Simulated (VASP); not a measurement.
# LaAs in VASP: one cell, several levels of theory, part 3 of 3

The system is zincblende LaAs, a generated structure that needn't be the ground state.

VASP 6.6.1, plane waves, PAW. Earlier steps stand in the parts before.

### Step 6. PBE+SOC at this geometry

The input, INCAR:

```
ENCUT = 520.000000
SIGMA = 0.010000
EDIFF = 1.00e-07
GGA = PE
PREC = Accurate
IBRION = -1
ISIF = 2
ISMEAR = 0
NBANDS = 27
NELM = 120
NSW = 0
LASPH = .TRUE.
LCHARG = .FALSE.
LWAVE = .FALSE.
LSORBIT = .TRUE.
GGA_COMPAT = .FALSE.
LREAL = .FALSE.
MAGMOM = 0.0 0.0 0.0 0.0 0.0 0.0
```

The input, KPOINTS:

```
KPOINTS created by Atomic Simulation Environment
0
Gamma
6 6 6
0 0 0
```

The input, KPOINTS_OPT:

```
special points
6
Reciprocal
0.0000000000 0.0000000000 0.0000000000 1
0.5000000000 0.0000000000 0.5000000000 1
0.5000000000 0.2500000000 0.7500000000 1
0.3750000000 0.3750000000 0.7500000000 1
0.5000000000 0.5000000000 0.5000000000 1
0.6250000000 0.2500000000 0.6250000000 1
```

The input, POSCAR:

```
La As
 1.0000000000000000
    -0.0000000000000000    3.4001315533467720    3.4001315533467720
     3.4001315533467720    0.0000000000000000    3.4001315533467720
     3.4001315533467720    3.4001315533467720    0.0000000000000000
 La  As
   1   1
Cartesian
  0.0000000000000000  0.0000000000000000 -0.0000000000000000
  1.7000657766733860  1.7000657766733860  1.7000657766733860
```

Started as:

```sh
$ mpirun -np 1 vasp_ncl
```

Standard output, without the iteration lines:

```text
POSCAR found type information on POSCAR LaAs
 POSCAR found :  2 types and       2 ions
 LDA part: xc-table for (Slater+PW92), standard interpolation
 POSCAR, INCAR and KPOINTS ok, starting setup
 FFT: planning ... GRIDC
 FFT: planning ... GRID_SOFT
 FFT: planning ... GRID
 WAVECAR not read
 entering main loop
 Start KPOINTS_OPT (optional k-point list driver)
k-point batch [1-6\6]
```

OSZICAR:

```text
N       E                     dE             d eps       ncg     rms          rms(c)
DAV:   1     0.174945933268E+03    0.17495E+03   -0.53734E+03  1188   0.135E+03
DAV:   2     0.176380717229E+02   -0.15731E+03   -0.15013E+03  1716   0.246E+02
DAV:   3    -0.108488047264E+02   -0.28487E+02   -0.27386E+02  1681   0.144E+02
DAV:   4    -0.125364125932E+02   -0.16876E+01   -0.16764E+01  2189   0.326E+01
DAV:   5    -0.126886125460E+02   -0.15220E+00   -0.15196E+00  2064   0.102E+01    0.399E+00
DAV:   6    -0.120773296832E+02    0.61128E+00   -0.20545E+00  2200   0.782E+00    0.215E+00
DAV:   7    -0.120239346217E+02    0.53395E-01   -0.40247E-01  2136   0.435E+00    0.105E+00
DAV:   8    -0.120332573457E+02   -0.93227E-02   -0.72695E-02  2328   0.271E+00    0.343E-01
DAV:   9    -0.120342187523E+02   -0.96141E-03   -0.11557E-02  2032   0.990E-01    0.222E-01
DAV:  10    -0.120348456756E+02   -0.62692E-03   -0.14586E-03  2240   0.411E-01    0.945E-02
DAV:  11    -0.120350368849E+02   -0.19121E-03   -0.80202E-04  1928   0.163E-01    0.460E-02
DAV:  12    -0.120351372589E+02   -0.10037E-03   -0.18785E-04  1912   0.110E-01    0.123E-02
DAV:  13    -0.120351402595E+02   -0.30006E-05   -0.40570E-05  2136   0.704E-02    0.562E-03
DAV:  14    -0.120351425267E+02   -0.22671E-05   -0.79069E-06  2168   0.188E-02    0.274E-03
DAV:  15    -0.120351427337E+02   -0.20701E-06   -0.11862E-06  2032   0.112E-02    0.131E-03
DAV:  16    -0.120351427927E+02   -0.59020E-07   -0.32390E-07  1712   0.513E-03
   1 F= -.12035143E+02 E0= -.12035143E+02  d E =-.413562E-50  mag=    -0.0000     0.0000     0.0000
       N       E                     dE             ncg
DAV:   1     0.418353362008E+03   -0.18819E+04      324
DAV:   2    -0.505858860181E+03   -0.92421E+03      460
DAV:   3    -0.663792054830E+03   -0.15793E+03      461
DAV:   4    -0.676395857863E+03   -0.12604E+02      626
DAV:   5    -0.677294500562E+03   -0.89864E+00      536
DAV:   6    -0.677471760181E+03   -0.17726E+00      616
DAV:   7    -0.677481503448E+03   -0.97433E-02      544
DAV:   8    -0.677482667705E+03   -0.11643E-02      624
DAV:   9    -0.677482751332E+03   -0.83627E-04      576
DAV:  10    -0.677482761491E+03   -0.10158E-04      616
DAV:  11    -0.677482762342E+03   -0.85130E-06      536
DAV:  12    -0.677482762465E+03   -0.12272E-06      504
DAV:  13    -0.677482762473E+03   -0.83204E-08      376
```

From OUTCAR:

```text
k-points           NKPTS =     22   k-points in BZ     NKDIM =     22   number of bands    NBANDS=     27

   NELECT =      16.0000    total number of electrons

   dimension x,y,z NGX =    36 NGY =   36 NGZ =   36
   dimension x,y,z NGXF=    72 NGYF=   72 NGZF=   72

  energy-cutoff  :      520.00
  volume of cell :       78.62
      direct lattice vectors                 reciprocal lattice vectors
     0.000000000  3.400131553  3.400131553    -0.147053134  0.147053134  0.147053134
     3.400131553  0.000000000  3.400131553     0.147053134 -0.147053134  0.147053134
     3.400131553  3.400131553  0.000000000     0.147053134  0.147053134 -0.147053134

 k-points in reciprocal lattice and weights: KPOINTS created by Atomic Simulation Env
   0.00000000  0.00000000  0.00000000       0.005
   0.16666667  0.00000000  0.00000000       0.019
  -0.16666667  0.00000000  0.00000000       0.019
   0.33333333  0.00000000  0.00000000       0.019
  -0.33333333  0.00000000  0.00000000       0.019
   0.50000000  0.00000000  0.00000000       0.019
   0.16666667  0.16666667  0.00000000       0.028
   0.33333333  0.16666667  0.00000000       0.056
[... 14 more k-points ...]

 E-fermi :   3.3750

 k-point     1 :       0.0000    0.0000    0.0000
  band No.  band energies     occupation
      1     -28.8768      1.00000
      2     -28.8768      1.00000
      3     -14.1544      1.00000
      4     -14.1544      1.00000
      5     -11.8126      1.00000
      6     -11.8126      1.00000
      7     -11.8126      1.00000
      8     -11.8126      1.00000
      9      -5.7682      1.00000
     10      -5.7682      1.00000
     11       1.9695      1.00000
     12       1.9695      1.00000
     13       2.1236      1.00000
     14       2.1236      1.00000
     15       2.1236      1.00000
     16       2.1236      1.00000
     17       4.7938      0.00000
     18       4.7938      0.00000
     19       5.7487      0.00000
     20       5.7487      0.00000
     21       5.7487      0.00000
     22       5.7487      0.00000
     23       5.9540      0.00000
     24       5.9546      0.00000
     25       5.9683      0.00000
     26       5.9755      0.00000
     27       6.0813      0.00000

 k-point     2 :       0.1667    0.0000    0.0000
  band No.  band energies     occupation
      1     -28.8740      1.00000
      2     -28.8740      1.00000
      3     -14.1731      1.00000
      4     -14.1731      1.00000
      5     -11.8701      1.00000
      6     -11.8701      1.00000
      7     -11.8213      1.00000
      8     -11.8213      1.00000
      9      -5.6365      1.00000
     10      -5.6365      1.00000
     11       1.8789      1.00000
     12       1.8789      1.00000
     13       2.1383      1.00000
     14       2.1383      1.00000
     15       2.2264      1.00000
     16       2.2366      1.00000
     17       5.2210      0.00000
     18       5.2210      0.00000
     19       5.6838      0.00000
     20       5.6852      0.00000
     21       5.7379      0.00000
     22       5.7379      0.00000
     23       5.8147      0.00000
     24       5.8147      0.00000
     25       5.9927      0.00000
     26       5.9957      0.00000
     27       6.0071      0.00000

 k-point     3 :      -0.1667    0.0000    0.0000
  band No.  band energies     occupation
      1     -28.8740      1.00000
      2     -28.8740      1.00000
      3     -14.1731      1.00000
      4     -14.1731      1.00000
      5     -11.8701      1.00000
      6     -11.8701      1.00000
      7     -11.8213      1.00000
      8     -11.8213      1.00000
      9      -5.6365      1.00000
     10      -5.6365      1.00000
     11       1.8789      1.00000
     12       1.8789      1.00000
     13       2.1383      1.00000
     14       2.1383      1.00000
     15       2.2264      1.00000
     16       2.2366      1.00000
     17       5.2210      0.00000
     18       5.2210      0.00000
     19       5.6838      0.00000
     20       5.6852      0.00000
     21       5.7379      0.00000
     22       5.7379      0.00000
     23       5.8147      0.00000
     24       5.8148      0.00000
     25       5.9931      0.00000
     26       6.0016      0.00000
     27       6.0267      0.00000

[... the tables of k-points 4 to 22 left out ...]

  Total        0.0605251      0.0605251      0.0605251     -0.0000000      0.0000000      0.0000000
  in kB        1.2334705      1.2334705      1.2334705     -0.0000000      0.0000000      0.0000000
  external PRESSURE =       1.2334705 kB  Pullay stress =       0.0000000 kB

 POSITION                                       TOTAL-FORCE (eV/Angst)
 -----------------------------------------------------------------------------------
      0.00000      0.00000      0.00000         0.000000      0.000000     -0.000000
      1.70007      1.70007      1.70007        -0.000000     -0.000000      0.000000
 -----------------------------------------------------------------------------------
    total drift:                                0.000000      0.000000      0.000000

  FREE ENERGIE OF THE ION-ELECTRON SYSTEM (eV)
  ---------------------------------------------------
  free  energy   TOTEN  =       -12.0351427927 eV

  energy  without entropy=      -12.0351427927  energy(sigma->0) =      -12.03514279
```

It took 3.9 min on 1 MPI rank of Intel Xeon Platinum 8488C, shared host; peak memory 0.44 GiB.

The levels at the points of KPOINTS_OPT are read from vasprun.xml.

Levels at the named points, in eV from the top of band v (v: the last filled band by count, c: the next):

```csv
point,v−2,v,c,c+2
Γ,-1.16,-1.16,1.51,2.47
X,-0.08,-0.07,1.46,2.34
W,-0.97,0.00,1.35,2.33
K,-0.41,-0.31,1.41,2.37
L,-0.89,-0.79,2.23,2.36
U,-0.41,-0.31,1.41,2.37
```

The PBE+SOC gap is 1.35 eV, direct at W. The pressure is 0.12 GPa; the forces vanish within 0.01 eV/Å.

### Step 7. Results

What follows sums up all 3 parts.

| level | gap (eV) | pressure (GPa) |
| --- | --- | --- |
| PBE | 1.44 | 0.15 |
| r2SCAN | 1.68 | -0.06 |
| LDA | 1.33 | -2.55 |
| PBEsol | 1.36 | -1.48 |
| PBE+SOC | 1.35 | 0.12 |

The gap spans 1.33 eV (LDA) to 1.68 eV (r2SCAN). Spin-orbit coupling changes the PBE gap by -0.09 eV. Leaving spin-orbit runs aside: The pressure is highest with PBE (0.1 GPa) and lowest with LDA (-2.6 GPa), which orders the cells that they would relax to.
